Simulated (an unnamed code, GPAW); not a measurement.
# Geometry or basis: what sets the conductance of H2 in line between two Rh chains, part 2 of 4

Aim: the conductance of H2 in line between two Rh chains after relaxation, and whether geometry, basis or functional moves it most.

GPAW 26.7.0 and the unnamed code; unnamed-code plane waves; relaxation of the junction with the lead ends held; PAW set soft_1 (the session's first sound run).

So far. Step 2 (Relaxing the atoms): The relaxation lowered the energy of the cell by 2.26 eV.

## 3. Plane waves, PBE

A plane-wave run comes first: its basis does not favour the atoms, so it serves as the reference for the orbital bases.

This step: unnamed-code plane waves; Landauer transmission by layers, zero bias; PAW set soft_1 (unnamed code).

input.yaml

```yaml
crystal:
  lattice:
    - [9.0, 0.0, 0.0]
    - [0.0, 9.0, 0.0]
    - [0.0, 0.0, 38.1556]
  atoms:
    - { symbol: Rh, position: [0.5, 0.5, 0.0301397436] }
    - { symbol: Rh, position: [0.5, 0.5, 0.0904192307] }
    - { symbol: Rh, position: [0.5, 0.5, 0.1506987179] }
    - { symbol: Rh, position: [0.5, 0.5, 0.210978205] }
    - { symbol: Rh, position: [0.5, 0.5, 0.2712576922] }
    - { symbol: Rh, position: [0.5, 0.5, 0.3315371793] }
    - { symbol: Rh, position: [0.5122352841, 0.4754739482, 0.3897950912] }
    - { symbol: Rh, position: [0.4863619725, 0.5644253553, 0.4457534875] }
    - { symbol: H, position: [0.517482752, 0.4797704956, 0.4875561969] }
    - { symbol: H, position: [0.5280856436, 0.4994571623, 0.5127033982] }
    - { symbol: Rh, position: [0.4410237302, 0.4740345523, 0.554191464] }
    - { symbol: Rh, position: [0.5273612236, 0.5059107059, 0.6102226528] }
    - { symbol: Rh, position: [0.5, 0.5, 0.6684628207] }
    - { symbol: Rh, position: [0.5, 0.5, 0.7287423078] }
    - { symbol: Rh, position: [0.5, 0.5, 0.789021795] }
    - { symbol: Rh, position: [0.5, 0.5, 0.8493012821] }
    - { symbol: Rh, position: [0.5, 0.5, 0.9095807693] }
    - { symbol: Rh, position: [0.5, 0.5, 0.9698602564] }
kpoints:
  mp_grid: { grid: [1, 1, 2] }
hamiltonian:
  xc: pbe
  pseudopotentials: { kind: paw, paw: { folder: soft_1 } }
scf:
  occupations: { method: fermi_dirac, width: 0.1 }
output:
  transmission:
    leads: [[0, 1]]
    e_range: [-2, 2]
    de: 0.025
    kmesh: [1, 1]
    reduced_basis: true
  write_potential: true
  write_density: true
  volumetric_format: npy
  elf: true
```

On the command line:

```
$ dft run input.yaml --threads 4 --pin off --max-ram 8192MiB --backend cpu --events-out ev --progress --plain --runs-dir out
```

Numbers of over 12 decimals in the logs are rounded to 6 here.

Log:

```text
[...]
Crystal: 18 atoms, lattice volume = 3090.604 Å³
Basis set: ecut = 420 eV, 60347 PW (Γ)
Bands: 165, of which v1, the nominal top of the filled ones, is band 137 counted from 1 (136 counted from 0)
Symmetry: 1 space group operations
[...]
k-points: 2
[...]
SCF iter   1: F=—  HF=-102429.530263 eV  |F-HF|=—  |Δ(HF+E_count)|=         —  Δρ=2.52e-2  dr2=1.06e1  ethr=3.10e-3  ⟨swp⟩=6.0  Hψ=1252  notcnv=0
[...]
SCF iter  13: F=-102426.506954 eV  HF=-102426.506954 eV  |F-HF|=1.46e-8  |Δ(HF+E_count)|=   2.71e-8  Δρ=5.95e-7  dr2=2.06e-8  ethr=3.65e-11  ⟨swp⟩=13.0  Hψ=964  notcnv=0
SCF 1 converged in 13 iterations: F = -102426.506954 eV  dr2 = 2.06e-8
[...]
transmission: 48 of 288 steps passed
transmission: 96 of 288 steps passed
[...]
transmission: 288 of 288 steps passed
WARN: The output density's exchange-correlation potential varies sharply where the density is thin. Do not read a vacuum level from v_tot or v_xc, or from such a field of the output density. On a cell that repeats whose density bears no net charge and no dipole along the vacuum's axis use v_es (v_loc + v_h of the components); under efield.dipole_correction with no amplitude use v_es + v_field, which holds any externa [...]
SCF converged after 13 iterations
Free energy (F): -102426.506954 eV
[...]
Internal energy: -102424.958014 eV  (E = F + TS)
E sigma→0 (E₀):  -102425.732484 eV
Entropy (-TS):   -1.548940 eV (-86.052 meV/atom)
Fermi energy:    -3.219106 eV
[...]
--- Band table (eV) ---
  k-point 0: bands = [... 133 lower, -3.3606, -3.3367, -3.3339, -3.3148, -3.2935, -3.2816, -3.0803, -3.0435, ... 24 higher]
  k-point 1: bands = [... 133 lower, -3.3511, -3.3326, -3.3243, -3.3161, -3.2951, -3.1286, -3.1044, -3.0681, ... 24 higher]
--- Transmission ---
  basis      : 717 plane waves across, 48 finite elements along
  points     : 1, standing for a mesh of 1 x 1
  filling    : by the input's occupations and mesh, since the crystals that have channels conduct as metals do. If one of these is a semiconductor, that mesh has misplaced its level
  energies   : 161 from -2.000000 to 2.000000 eV about the Fermi level, 0.025000 eV apart; the leads are filled to 0.000000 eV, and channels, transmission and decay are at 0.000000 eV
  crystal 0  : Rh1, at the sites [0, 1], period 2.3000 Å, over 27.60 Å; its Hamiltonian steps by up to 8.4 meV
    offset         : up to 0.0000 Å between an atom of the period and one for which it stands
    filled         : 65.1 meV over the level at which it is neutral
    channels       : 4.000000e0 a spin
    conductance    : 3.9010e14 S/m² at 300 K; may be off by some 0.0 % by where its bands' edges are placed, 14.5 % from the distance to neutral
  junction   : crystal 0 to crystal 0, 0.70 to 36.55 Å
    transmission   : 9.928999e-1 a spin
    error estimate : 1.674294e-4 a spin from the reduction of the transverse basis, at the most 2.251688e-3 at -0.875000 eV
    conductance    : 9.5484e13 S/m² at 300 K (9.5480e13 on every other energy)
    error estimate : 0.0 % from the energy spacing and 0.0 % from band edges of the leads and from resonances (wavevectors taken as independent; lower de), 0.0 % from the reduction of the transverse basis, 1.5 % from the steps of its leads' Hamiltonians or their offsets (lay more layers), 5.1 % from the distance to neutral
    resistance     : 7.9095e-3 Ω µm² beyond half of each lead's own
```

Elapsed: 1.8 min, on 4 threads of Intel Xeon Platinum 8375C at 2.90GHz (Ice Lake), shared host; peak memory 4.6 GiB; 4.9 min of CPU time.

The column dr2 measures how far the density is from self-consistency, as an energy; F and HF (Harris–Foulkes) agree once it is small.

This step gave:

* free energy: -102426.5070 eV
* lead level: 0 eV from the Fermi level
* transmission at the Fermi level (one spin): 0.9929
* open channels of the lead at the Fermi level (one spin): 4
* step of the potential along the lead: 8.4 meV
* offset of the lead: 0 Å
* filling of the lead less its bulk value, in size: 65.1 meV
* conductance: 0.9982 G₀

One spin. Transmission, zone mean against energy, zero at the Fermi level:

```csv
energy (eV),"transmission, zone mean"
-2.000,0.893
-1.850,0.928
-1.800,0.923
-1.600,0.881
-1.400,0.676
-1.200,0.939
-1.000,0.982
-0.850,1.03
-0.800,1.03
-0.600,0.958
-0.400,0.866
-0.200,1.04
-0.075,1.08
0.000,0.993
0.200,0.927
0.400,0.941
0.600,0.951
0.800,0.980
1.000,0.947
1.200,0.930
1.400,0.937
1.600,0.940
1.800,0.939
2.000,0.931
```

One spin. Table of open channels, zone mean by energy, zero at the Fermi level:

energy (eV), open channels, zone mean and a bar from the least value:
```
   -2.000       3.00 ############
   -1.900       3.00 ############
   -1.800       3.00 ############
   -1.700       3.00 ############
   -1.600       3.00 ############
   -1.500       3.00 ############
   -1.400       3.00 ############
   -1.300       3.00 ############
   -1.200       5.00 ########################
   -1.100       5.00 ########################
   -1.000       5.00 ########################
   -0.900       5.00 ########################
   -0.800       6.00 ##############################
   -0.700       6.00 ##############################
   -0.600       6.00 ##############################
   -0.500       6.00 ##############################
   -0.400       6.00 ##############################
   -0.300       6.00 ##############################
   -0.200       6.00 ##############################
   -0.100       6.00 ##############################
    0.000       4.00 ##################
    0.100       4.00 ##################
    0.200       4.00 ##################
    0.300       4.00 ##################
    0.400       4.00 ##################
    0.500       4.00 ##################
    0.600       4.00 ##################
    0.700       4.00 ##################
    0.800       4.00 ##################
    0.900       4.00 ##################
    1.000       3.00 ############
    1.100       3.00 ############
    1.200       1.00 
    1.300       1.00 
    1.400       1.00 
    1.500       1.00 
    1.600       1.00 
    1.700       1.00 
    1.800       1.00 
    1.900       1.00 
    2.000       1.00
```

Crystal 0, spin -, k parallel (0, 0); distinct values, listed up to 1.5 1/Å. The Im kz of the slowest decaying states by energy, zero at the Fermi level:

```csv
energy (eV),decay 1 (Å⁻¹),decay 2 (Å⁻¹),decay 3 (Å⁻¹),decay 4 (Å⁻¹)
-2.000,0.593,0.688,0.689,1.31
-1.800,0.537,0.599,0.600,1.29
-1.600,0.474,0.488,0.489,1.27
-1.400,0.329,0.330,0.402,1.25
-1.200,0.312,1.23,1.23,1.27
-1.000,0.184,1.21,1.21,1.25
-0.800,1.19,1.23,1.34,1.47
-0.600,1.17,1.21,1.32,1.45
-0.400,1.14,1.19,1.30,1.43
-0.200,1.12,1.12,1.16,1.27
0.000,0.217,0.217,1.10,1.14
0.200,0.388,0.388,1.08,1.08
0.400,0.493,0.493,1.05,1.09
0.600,0.571,0.571,1.03,1.03
0.800,0.632,0.632,1.00,1.00
1.000,0.0526,0.684,0.980,0.980
1.200,0.0285,0.0307,0.183,0.728
1.400,0.111,0.111,0.251,0.766
1.600,0.147,0.147,0.303,0.799
1.800,0.168,0.168,0.345,0.829
2.000,0.180,0.180,0.381,0.856
```

Crystal 0, spin -, k parallel (0, 0). Table of Re kz of states that move upwards by energy, zero at the Fermi level:

```csv
energy (eV),channel 1 (Å⁻¹),channel 2 (Å⁻¹),channel 3 (Å⁻¹),channel 4 (Å⁻¹),channel 5 (Å⁻¹),channel 6 (Å⁻¹)
-2.0000,-0.721,-0.721,0.678,-,-,-
-1.7500,-0.669,-0.669,0.709,-,-,-
-1.5000,-0.619,-0.619,0.740,-,-,-
-1.2500,-0.571,-0.570,0.773,-,-,-
-1.0000,-0.523,-0.523,0.432,0.433,0.807,-
-0.7500,-0.477,-0.477,0.213,0.640,0.640,0.843
-0.5000,-0.431,-0.430,0.352,0.828,0.829,0.881
-0.2500,-0.384,-0.384,0.449,0.924,1.04,1.04
0.0000,-0.337,-0.337,0.526,0.971,-,-
0.2500,-0.289,-0.289,0.591,1.02,-,-
0.5000,-0.238,-0.238,0.647,1.09,-,-
0.7500,-0.182,-0.181,0.696,1.18,-,-
1.0000,-0.114,-0.113,0.740,-,-,-
1.2500,0.780,-,-,-,-,-
1.5000,0.816,-,-,-,-,-
1.7500,0.849,-,-,-,-,-
2.0000,0.880,-,-,-,-,-
```

The electrostatic potential energy of an electron (with the applied field's), less the Fermi level, planar mean oscillates, so the rows of the table below give means over windows of 2.24 Å about each position, cut where the curve ends. Its first 14 maxima inside the range that stand out by 2 % of the span (Å: eV): 2.2: 4.88, 4.6: 4.89, 6.9: 4.88, 9.2: 4.86, 11.5: 4.82, 13.7: 4.74, 15.9: 4.51, 18.2: 4.50, 19.1: 4.62, 20.0: 4.49, 22.2: 4.51, 24.4: 4.74, 26.7: 4.82, 28.9: 4.86. Its first 14 minima: 1.2: 3.07, 3.4: 3.07, 5.8: 3.07, 8.0: 3.05, 10.3: 3.05, 12.7: 2.97, 14.9: 2.92, 17.0: 2.71, 18.6: 4.43, 19.7: 4.42, 21.2: 2.71, 23.3: 2.92, 25.5: 2.97, 27.9: 3.05.

The electrostatic potential energy of an electron (with the applied field's), less the Fermi level, planar mean by z; means over each step:

```csv
z (Å),"electrostatic potential energy of an electron (with the applied field's), less the Fermi level, planar mean (eV)"
1.12,3.96
3.36,3.96
5.60,3.96
7.84,3.95
10.08,3.94
12.32,3.88
14.56,3.81
16.80,3.60
19.04,4.48
21.28,3.60
23.52,3.80
25.76,3.88
28.00,3.93
30.24,3.95
32.48,3.95
34.72,3.96
36.96,3.93
```

The valence density, planar mean oscillates, so the rows of the table below give means over windows of 2.24 Å about each position, cut where the curve ends. Its first 14 maxima inside the range that stand out by 2 % of the span (Å: e/Å³): 1.2: 0.198, 3.4: 0.199, 5.8: 0.197, 8.0: 0.199, 10.3: 0.196, 12.7: 0.199, 14.9: 0.200, 17.0: 0.197, 21.2: 0.197, 23.3: 0.199, 25.5: 0.199, 27.9: 0.196, 30.1: 0.199, 32.3: 0.197. Its first 14 minima: 2.2: 0.0223, 4.6: 0.0219, 6.9: 0.0220, 9.2: 0.0220, 11.5: 0.0219, 13.7: 0.0250, 15.9: 0.0266, 19.1: 0.0130, 22.2: 0.0265, 24.4: 0.0250, 26.7: 0.0219, 28.9: 0.0220, 31.3: 0.0220, 33.5: 0.0219.

The valence density, planar mean by z; means over each step:

z (Å), valence density, planar mean (e/Å³) and a bar from the least value:
```
     1.12      0.093 #############################
     3.36      0.093 #############################
     5.60      0.093 #############################
     7.84      0.093 #############################
    10.08      0.093 #############################
    12.32      0.093 #############################
    14.56      0.094 ##############################
    16.80      0.094 ##############################
    19.04      0.016 
    21.28      0.094 #############################
    23.52      0.094 ##############################
    25.76      0.093 #############################
    28.00      0.093 #############################
    30.24      0.093 #############################
    32.48      0.093 #############################
    34.72      0.093 #############################
    36.96      0.095 ##############################
```

Valence density in the ca plane at fractional y = 0.480, with atoms of Rh and H within 0.2 Å of it. It is the smooth field of the valence electrons, not physical close to the nuclei.

Ten steps, logarithmic in the rise over the least value, from '0' (0 e/Å³) to '9' (13 e/Å³), each cell a mean:
```
00000000000000000000000000000000000000000000
00000000000000000000000000000000000000000000
00000000000000000000000000000000000000000000
00000000000000000000000000000000000000000000
00000000000000000000000000000000000000000000
00000000000000000000000000000000000000000000
00000000000000000000000000000000000000000000
00000000000001110000000000000000000011110000
12211112211122321111100000000000001234321122
45532235543246653222221122221111112477642345
78863368874468985334432344443234333689854578
89974479985479985345643454443467744689864689
89974479975468975345643333333689864578743689
57653357753346653234432111113699963344422467
23321123322122221122221000012578752222111233
11110011110001110001100000001245421100000011
00000000000000000000000000000112110000000000
00000000000000000000000000000000000000000000
00000000000000000000000000000000000000000000
00000000000000000000000000000000000000000000
00000000000000000000000000000000000000000000
00000000000000000000000000000000000000000000
00000000000000000000000000000000000000000000
00000000000000000000000000000000000000000000
```
Columns run along c (16.0 Å, from fractional 0.26 to 0.68 of the cell), rows up along a (9.0 Å). Atoms in or near the plane, at fractional coordinates: Rh at (0.27, 0.50), Rh at (0.33, 0.50), Rh at (0.39, 0.51), H at (0.49, 0.52), H at (0.51, 0.53), Rh at (0.55, 0.44), Rh at (0.67, 0.50).

Electrostatic potential energy in the ca plane at fractional y = 0.480, with atoms of Rh and H within 0.2 Å of it. With pseudopotentials it is smooth inside the atoms' cores, unlike the true potential.

Ten even steps from '0' (-65 eV) to '9' (2 eV), each cell a mean:
```
99999999999999999999999999999999999999999999
99999999999999999999999999999999999999999999
99999999999999999999999999999999999999999999
99999999999999999999999999999999999999999999
99999999999999999999999999999999999999999999
99999999999999999999999999999999999999999999
99999999999999999999999999999999999999999999
99999999999999999999999999999999999999999999
99999999999998889999999999999999999887899999
75679976578874358999999999999999998632378865
20147741026730015887789867668887788300047510
00026610005610004875468746658632367300047300
10027720016730016875468878888400037621368400
53368863358875468987689999998300037876788742
88889988889998899999899999998520158999999988
99999999999999999999999999999866689999999999
99999999999999999999999999999999999999999999
99999999999999999999999999999999999999999999
99999999999999999999999999999999999999999999
99999999999999999999999999999999999999999999
99999999999999999999999999999999999999999999
99999999999999999999999999999999999999999999
99999999999999999999999999999999999999999999
99999999999999999999999999999999999999999999
```
Columns run along c (16.0 Å, from fractional 0.26 to 0.68 of the cell; values clipped at the 3rd and 97th percentile), rows up along a (9.0 Å). Atoms in or near the plane, at fractional coordinates: Rh at (0.27, 0.50), Rh at (0.33, 0.50), Rh at (0.39, 0.51), H at (0.49, 0.52), H at (0.51, 0.53), Rh at (0.55, 0.44), Rh at (0.67, 0.50).

ELF in the ca plane at fractional y = 0.480, with atoms of Rh and H within 0.2 Å of it. It is the smooth field of the valence electrons, not physical close to the nuclei.

Ten even steps from '0' (0.00) to '9' (0.99), each cell a mean:
```
00000000000000000000000000000000000000000000
00000000000000000000000000000000000000000000
00000000000000000000000000000000000000000000
00000000000000000000000000000000000000000000
00000000000000000000000000000000000000000000
00000000001111111000000000000000000111111100
11111111111111111111000000000000011111111111
11111111112222211211111111111111111122212211
22222222222222221221111244553211221233222222
34422224432234542222223688996322222356522234
56642246653246763223323899997333322467632356
67753257763257763234433899995355532467642467
57652256753246653234533699863467643356532467
45532235542234532223332355422467642233322245
23222222322222222222221111111356631222222223
11112211112222222211111100001234311122222111
11111111111111111111110000000112110112211111
11111111111111111100000000000011100001111001
00000000000000000000000000000000000000000000
00000000000000000000000000000000000000000000
00000000000000000000000000000000000000000000
00000000000000000000000000000000000000000000
00000000000000000000000000000000000000000000
00000000000000000000000000000000000000000000
```
Columns run along c (16.0 Å, from fractional 0.26 to 0.68 of the cell), rows up along a (9.0 Å). Atoms in or near the plane, at fractional coordinates: Rh at (0.27, 0.50), Rh at (0.33, 0.50), Rh at (0.39, 0.51), H at (0.49, 0.52), H at (0.51, 0.53), Rh at (0.55, 0.44), Rh at (0.67, 0.50).

The largest of the program's own error estimates on the conductance is 5.1 %. T at the Fermi level is 0.993 of 4 open channels a spin.

[end of part 2 of 4]

[Logs are printed without paths, hosts, clocks, repeated set-up lines and the standing remarks that a program may print on its own settings, such as how far it seeks lower states.]

[Hosts, paths, dates, database ids (printed as entryN), source tags and the programs' standing remarks are cut or masked in the printed files.]
